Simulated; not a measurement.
**Single run: K₂WCl₆**

The input file (plane waves):

```yaml
crystal:
  lattice:
    - [0.0, 4.905044, 4.905044]
    - [4.905044, 0.0, 4.905044]
    - [4.905044, 4.905044, 0.0]
  atoms:
    - { symbol: W, position: [0.0, 0.0, 0.0] }
    - { symbol: K, position: [0.25, 0.25, 0.25] }
    - { symbol: K, position: [0.75, 0.75, 0.75] }
    - { symbol: Cl, position: [0.237, 0.763, 0.763] }
    - { symbol: Cl, position: [0.763, 0.237, 0.763] }
    - { symbol: Cl, position: [0.763, 0.237, 0.237] }
    - { symbol: Cl, position: [0.237, 0.763, 0.237] }
    - { symbol: Cl, position: [0.763, 0.763, 0.237] }
    - { symbol: Cl, position: [0.237, 0.237, 0.763] }
  Symmetry: { tolerance: 0.0003 }
kpoints:
  mp_grid: { grid: [3, 3, 3], shift: [0, 0, 0] }
magnetization:
  spin_polarized: false
scf:
  occupations: { method: fermi_dirac }
  max_iter: 100
hamiltonian:
  pseudopotentials: { kind: paw }
  xc: r2scan
basis:
  ecutwfc: 500
output:
  forces: true
  stress: true
  eigenvalues: true
```

Launch command:

```bash
dft run input.yaml --threads 1 --pin off --max-ram 2560MiB --backend cpu --events-out ev --progress --plain --runs-dir out
```

Origin of the cell: a known structure type with other elements, at an estimated volume, so it need not be a known compound.

Output:

```
Error: YAML parse error: error: line 16 column 3: unknown field `Symmetry`, expected one of checkpoint, saddle_side, structure_sha256, lattice, periodic, space_group, setting, atoms, reduce_to_primitive, conventional_axes, supercell, defects, symmetry, host
  --> <input>:16:3
   |
14 |     - { symbol: Cl, position: [0.763, 0.763, 0.237] }
15 |     - { symbol: Cl, position: [0.237, 0.237, 0.763] }
16 |   Symmetry: { tolerance: 0.0003 }
   |   ^ unknown field `Symmetry`, expected one of checkpoint, saddle_side, structure_sha256, lattice, periodic, space_group, setting, atoms, reduce_to_primitive, conventional_axes, supercell, defects, symmetry, host
17 | kpoints:
18 |   mp_grid: { grid: [3, 3, 3], shift: [0, 0, 0] }
   |
```

**Question.** What went wrong?

**Answer.** It holds a misspelt key: `crystal.symmetry` typed as Symmetry. The input was rejected before any iteration.

Run time: the run behind this (9 atoms in its input) lasted 0.02 s of wall time on one thread (processor not recorded). The program was a development build.
